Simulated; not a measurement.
The calculation used an electronic-structure code, DFT PBE, scalar-relativistic, plane waves, PAW. All cells share a 420 eV cutoff and Γ-centred k meshes spaced about 0.3 Å⁻¹ or finer (0.25 for metals, 2π included). No spin polarisation.

This relaxed LuSi2N cell comes from a structure search over trial cells.

```xyz
8
Lattice="1.8623 -6.5027 0.0000 1.8623 6.5027 0.0000 0.0000 0.0000 5.5587" Properties=species:S:1:pos:R:3 pbc="T T T"
Lu    1.8623    4.4259    1.4872
Lu    1.8623   -4.4259    4.2666
Si    1.8623   -0.7946    3.5979
Si    1.8623    0.7946    0.8186
Si    1.8623   -4.4001    1.4768
Si    1.8623    4.4001    4.2562
N     1.8623    0.7088    4.5555
N     1.8623   -0.7088    1.7761
```

Question: Is it a true minimum?

Answer: As far as tested, yes. The phonons on a 2×2×1 q mesh of the computed 8-atom cell show no imaginary mode. (Phonon run: 8×8×6 k mesh, Gaussian smearing of 0.10 eV.) After random moves of the atoms it relaxes back. The optical modes at Γ run from 74 to 752 cm⁻¹, and the highest mode on the mesh lies at 800 cm⁻¹. Lu has 2 N at 2.33 Å, 2 Si at 2.77–2.79 Å and 4 Si at 2.98–3.09 Å; around Si on its first site lie 2 N at 1.78–1.82 Å, 2 Si at 2.37 Å and 2 Lu at 3.09 Å; Si on its second site has 2 Si at 2.37 Å, 2 Lu at 2.77–2.79 Å and 2 Lu at 2.98 Å; N is surrounded by 2 Si at 1.78–1.82 Å and 2 Lu at 2.33 Å.

Phonons of metals hang on the k mesh and the smearing.

Wall times, where recorded: PBE cell relaxation (8 atoms), 2.8 min on one thread; PBE phonon run, 16 min on 3 threads. They ran on Intel Xeon 6975P-C (Granite Rapids). Launch command of the longer: `dft run input.yaml --threads 3 --pin off --max-ram 7680MiB --backend cpu --events-out ev --progress --plain --runs-dir out`. Each time covers all that its run computed. The hosts were shared, and the program was a development build.
